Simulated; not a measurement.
The elements of this relaxed trial crystal are hidden behind letters.

```
lattice vectors (Å)
   3.3148    0.0000    0.0000
  -1.6574    2.8707    0.0000
   0.0000    0.0000    7.9774
fractional positions
X 0.6667 0.3333 0.8181
X 0.3333 0.6667 0.1819
Z 0.0000 0.0000 0.5000
Q 0.3333 0.6667 0.6401
Q 0.6667 0.3333 0.3599
Q 0.0000 0.0000 0.0000
```

The calculation used DFT PBE, scalar-relativistic, plane waves, PAW. Plane waves to 420 eV, a 12×12×6 mesh through Γ for the 6-atom cell and 0.02 eV Gaussian smearing; no spin polarisation.

```
Space group                                : P-3m1 (No. 164)
Conventional cell                          : a = 3.315 Å, c = 7.977 Å
Volume per atom                            : 12.65 Å³
Density                                    : 5.40 g/cm³
Formation energy                           : −1.333 eV/atom
Gap on the 12×12×6 mesh of the 6-atom cell : 0.51 eV
```

Energies are uncorrected and count from the elements' standard states at the same level.

**Question.** X is a d-block element of period 5, Z is a p-block element of period 3 and Q is a p-block element of period 2. Which elements are they?

**Answer.** X = Y, Z = Al, Q = N, so the formula is Y2AlN3. Density times volume gives a mean mass of 5.40 × 12.65/1.6605 = 41.1 u per atom, and this set has 41.1 u. Y has 6 N at 2.38–2.40 Å and 3 Al at 3.18 Å; around Al lie 6 N at 2.22 Å and 6 Y at 3.18 Å; around N on a site of symmetry 3m lie 3 Al at 2.22 Å and 3 Y at 2.38 Å; 1 more site not described. Other sets within the hints have nearly the same mass, so mass alone doesn't settle it; this one was computed.

Kohn–Sham gaps at this level usually fall short of measured ones. A later test with randomly moved atoms came back to the same energy, though modes that don't fit the test's cell weren't probed.

Wall-clock times with 6 atoms in the input, where recorded: PBE single point, 4.8 s; PBE cell relaxation (2 runs), 44 to 96 s each. They ran on one thread of Intel Xeon at 2.5 GHz (Skylake/Cascade Lake). Launch command: `dft run input.yaml --threads 1 --pin off --max-ram 2560MiB --backend cpu --events-out ev --progress --plain --runs-dir out`. The times give a sense of scale, and aren't a controlled comparison. The hosts were shared with other jobs. The program was a development build.
